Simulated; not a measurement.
An input:

```yaml
crystal:
  lattice:
    - [-4.466370776, 4.4746050082, 1.8439490892]
    - [4.4746050082, -4.466370776, 1.8439490892]
    - [2.3404845027, 2.3404845027, -1.8288680779]
  atoms:
    - { symbol: Na, position: [0.000164548, 0.999835452, 1.0] }
    - { symbol: Na, position: [0.749835452, 0.250164548, 0.5] }
hamiltonian:
  xc: pbe
  pseudopotentials:
    kind: paw
    paw:
      Na: "pseudopotentials/Na.paw"
basis:
  ecutwfc: 420
  fft_grid_basis: typed
kpoints:
  mp_grid: { grid: [11, 11, 11], shift: [0, 0, 0] }
magnetization:
  spin_polarized: false
scf:
  occupations: { method: fermi_dirac, width: 0.1 }
  lower_state_search: "off"
output:
  stress: true
  write_density: true
  write_potential: true
  elf: true
  volumetric_format: npy
```

Output

```
Engine: dft, x86_64-unknown-linux-gnu
Pseudopotentials: kind: paw
Pseudopotential: Na, paw, valence charge 9, recommended cutoff 420 eV (normal) 
Functional definition: PBE
  parameter kappa = 0.804
  parameter beta = 0.06672455060314922
  exchange = pbe_x(kappa = kappa, mu = beta*pi^2/3)
  correlation = pbe_c(beta = beta)
Crystal: 2 atoms, lattice volume = 77.308 Å³
Basis set: ecut = 420 eV, 1505 PW (Γ)
Bands: 13, of which v1, the nominal top of the filled ones, is band 9 counted from 1 (8 counted from 0)
Symmetry: 4 space group operations
Space group: C2/c (ITA 15), of the structure as read, at distance tolerance 4.3e-5 Å
k-points: 366 of 1331
Non-local potential: Na, projectors of the file, l = 0: 3, l = 1: 2, l = 2: 1
PAW form: soft (Blöchl's): semilocal exchange-correlation on the pseudo side does not see the compensation charge
PAW one-centre angular grid: Na, 110 points (default); XC on 64 Gauss nodes
Initial density: superposition of atomic densities (neutral atoms: chi_scale 0, normalization atom), corrected by the library's trained network
Initial wavefunctions: pseudopotential atomic-orbital guess
Functional: x = pbe(κ = 0.804, μ = 0.2195149727645171), c = pbe(β = 0.06672455060314922)
SCF iter   1: F=—  HF=-2972.829218 eV  |F-HF|=—  |Δ(HF+E_count)|=         —  Δρ=5.34e-4  dr2=1.33e-4  ethr=1.77e-3  ⟨swp⟩=4.1  Hψ=24088  notcnv=0
SCF iter   2: F=—  HF=-2972.828653 eV  |F-HF|=—  |Δ(HF+E_count)|=   5.65e-4  Δρ=2.31e-4  dr2=4.64e-5  ethr=7.38e-7  ⟨swp⟩=2.1  Hψ=10825  notcnv=0
SCF iter   3: F=—  HF=-2972.828700 eV  |F-HF|=—  |Δ(HF+E_count)|=   4.66e-5  Δρ=1.34e-4  dr2=2.19e-5  ethr=2.58e-7  ⟨swp⟩=2.0  Hψ=7355  notcnv=0
SCF iter   4: F=—  HF=-2972.828721 eV  |F-HF|=—  |Δ(HF+E_count)|=   2.19e-5  Δρ=5.94e-5  dr2=2.46e-6  ethr=1.22e-7  ⟨swp⟩=2.8  Hψ=7514  notcnv=0
SCF iter   5: F=—  HF=-2972.828722 eV  |F-HF|=—  |Δ(HF+E_count)|=   3.35e-7  Δρ=1.65e-5  dr2=1.11e-7  ethr=1.37e-8  ⟨swp⟩=2.0  Hψ=7379  notcnv=0
SCF iter   6: F=-2972.828722 eV  HF=-2972.828722 eV  |F-HF|=6.04e-9  |Δ(HF+E_count)|=   3.49e-8  Δρ=5.81e-6  dr2=1.63e-8  ethr=5.56e-10  ⟨swp⟩=7.4  Hψ=26380  notcnv=0
SCF 1 converged in 6 iterations: F = -2972.828722 eV  dr2 = 1.63e-8
SCF converged after 6 iterations
Free energy (F): -2972.828722 eV
Harris-Foulkes:  -2972.828722 eV  (|F-HF|=6.04e-9)
Internal energy: -2972.796239 eV  (E = F + TS)
E sigma→0 (E₀):  -2972.812480 eV
Entropy (-TS):   -0.032483 eV (-16.241 meV/atom)
Fermi energy:    1.579425 eV
--- Per-component energies (eV) ---
  E_band       = -485.937202
  E_kinetic    = 240.161586
  E_local      = -2912.109375  (includes V_loc(G=0)·N_el)
  E_nonlocal   = 230.164211
  E_hartree    = 1067.045930
  E_xc         = -76.579187
  E_vxc        = -98.389608  (∫ρ·V_xc dr)
  E_paw        = -526.331327  (= ΣΔE_a)
  E_vpaw       = -79.859519  (= ΣTr[D̂ρ^β])
  E_aug_tail   = -0.000062  (compensation charges beyond the density's cutoff)
  E_ewald      = -995.148015
  E_smearing   = -0.032483  (= −TS)
  E_closure    = -0.000000  (closes the sum)
  Σ components = -2972.828722   (vs F -2972.828722, Δ=0.00e0)
--- Stress (GPa, compression-positive) ---
       -0.213600       0.057071      -0.014262
        0.057071      -0.213600      -0.014262
       -0.014262      -0.014262      -0.357168
  P = ⅓ Tr σ = -0.2615 GPa (-2.615 kbar)
--- Band table (eV; the first three rows and the last of 366) ---
  k-point 0: bands = ["-51.4723", "-51.4708", "-23.4093", "-23.3836", "-23.3781", "-23.3779", "-23.3777", "-23.3774", "-1.6233", "1.9885", "2.3122", "11.2448", "11.7614"]
  k-point 1: bands = ["-51.4722", "-51.4707", "-23.4085", "-23.3853", "-23.3801", "-23.3792", "-23.3780", "-23.3769", "-1.5067", "2.0930", "2.4264", "9.3648", "11.5149"]
  k-point 2: bands = ["-51.4719", "-51.4706", "-23.4061", "-23.3900", "-23.3854", "-23.3814", "-23.3790", "-23.3771", "-1.1586", "2.4067", "2.7633", "7.3934", "10.4485"]
  k-point 365: bands = ["-51.4706", "-51.4706", "-23.4086", "-23.4084", "-23.3860", "-23.3854", "-23.3827", "-23.3826", "1.9620", "2.2705", "3.2655", "3.5701", "8.4667"]
```

Launched by

```sh
dft run input.yaml --threads 1 --pin off --max-ram 3584MiB --backend cpu --events-out ev --progress --plain --runs-dir out
```

On 1 thread of Intel(R) Xeon(R) Platinum 8259CL CPU @ 2.50GHz (Skylake/Cascade Lake) (shared host) this took about 33 s of wall time and 29 s of CPU time.
